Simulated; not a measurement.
Level of theory: DFT PBE, scalar-relativistic, plane waves, PAW. Cutoff 420 eV, Γ-centred meshes of about 0.25 Å⁻¹ or finer for metals and 0.3 Å⁻¹ for insulators (2π included), Gaussian smearing. No spin polarisation.

This relaxed B6C cell comes from a structure search over trial cells.

```xyz
14
Lattice="2.7776 1.6036 4.0811 -2.7776 1.6036 4.0811 0.0000 -3.2073 4.0811" Properties=species:S:1:pos:R:3 pbc="T T T"
B     1.3335   -0.7699    7.8463
B     0.0000    1.5398    7.8463
B    -1.3335   -0.7699    7.8463
B     0.0000   -1.5398    4.3968
B     1.3335    0.7699    4.3968
B    -1.3335    0.7699    4.3968
B    -1.8438    1.0645    2.7158
B     1.8438    1.0645    2.7158
B     0.0000   -2.1290    2.7158
B     1.8438   -1.0645    9.5273
B     0.0000    2.1290    9.5273
B    -1.8438   -1.0645    9.5273
C     0.0000    0.0000    7.7237
C     0.0000    0.0000    4.5195
```

Task: Is this structure dynamically stable?

Result: As far as tested, yes. The phonons on a 2×2×2 q mesh of the computed 14-atom cell show no imaginary mode. (Phonon run: 6×6×6 k mesh, Gaussian smearing of 0.10 eV.) After random moves of the atoms it relaxes back. The optical modes at Γ run from 422 to 1190 cm⁻¹, and the highest mode on the mesh lies at 1200 cm⁻¹. B on its first site is surrounded by 1 C at 1.54 Å and 5 B at 1.78–1.80 Å; around B on its second site lie 6 B at 1.71–1.87 Å; C is surrounded by 3 B at 1.54 Å.

Phonons of metals hang on the k mesh and the smearing.

Wall-clock times, where recorded: PBE cell relaxation (14 atoms), 36 s on one thread; PBE phonon run, 8.4 min on 3 threads. They ran on Arm Neoverse V1. Launch command of the longer: `dft run input.yaml --threads 3 --pin off --max-ram 7680MiB --backend cpu --events-out ev --progress --plain --runs-dir out`. This isn't a like-for-like benchmark. The hosts were shared with other jobs. The program was a development build.
